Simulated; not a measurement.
All numbers below come from DFT PBE, scalar-relativistic, plane waves, PAW, and for the lanthanide a 4f-in-core norm-conserving potential. All cells share a 690 eV cutoff and Γ-centred k meshes spaced at most about 0.3 Å⁻¹ (about 0.25 or finer for metals, 2π included). No spin polarisation.

These are static total energies at zero pressure.

Two forms of Ba3Tb were relaxed alike.

A.

```yaml
crystal:
  lattice:
    - [5.25356, 3.03314, 4.43316]
    - [-5.25356, 3.03314, 4.43316]
    - [0.00000, -6.06628, 4.43316]
  atoms:
    - { symbol: Ba, position: [0.49900, 0.00100, 0.25000] }
    - { symbol: Ba, position: [0.99900, 0.75000, 0.50100] }
    - { symbol: Ba, position: [0.00100, 0.25000, 0.49900] }
    - { symbol: Ba, position: [0.50100, 0.99900, 0.75000] }
    - { symbol: Ba, position: [0.75000, 0.50100, 0.99900] }
    - { symbol: Ba, position: [0.25000, 0.49900, 0.00100] }
    - { symbol: Tb, position: [0.50000, 0.50000, 0.50000] }
    - { symbol: Tb, position: [0.00000, 0.00000, 0.00000] }
```

B.

```yaml
crystal:
  lattice:
    - [0.00000, 4.67840, 4.67840]
    - [4.67840, 0.00000, 4.67840]
    - [4.67840, 4.67840, 0.00000]
  atoms:
    - { symbol: Ba, position: [0.25000, 0.25000, 0.25000] }
    - { symbol: Ba, position: [0.75000, 0.75000, 0.75000] }
    - { symbol: Ba, position: [0.50000, 0.50000, 0.50000] }
    - { symbol: Tb, position: [0.00000, 0.00000, 0.00000] }
```

**Question.** Which is lower in energy, and by how much?

**Answer.** B is lower, by 112 meV/atom. A has space group R-3c (No. 167), 53.0 Å³/atom and no gap on its mesh; B has the BiF3 (D0_3) type, space group Fm-3m (No. 225), 51.2 Å³/atom and no gap. Counting all near atoms (those within 1.25 times the shortest distance at each site; a plus sign parts nearer from farther groups), A has Ba 2+12, Tb 12 and B has Ba 8+6, Tb 8+6. The denser one is the lower, and pressure would at first widen the difference. Even the lower one lies +0.21 eV/atom against the reference forms of the elements (uncorrected), so neither is stable at this level. Both come from invented guesses.

Cells relaxed within their symmetry can be saddle points.

The lanthanide is trivalent by construction, without f bands, f moments or other valences.
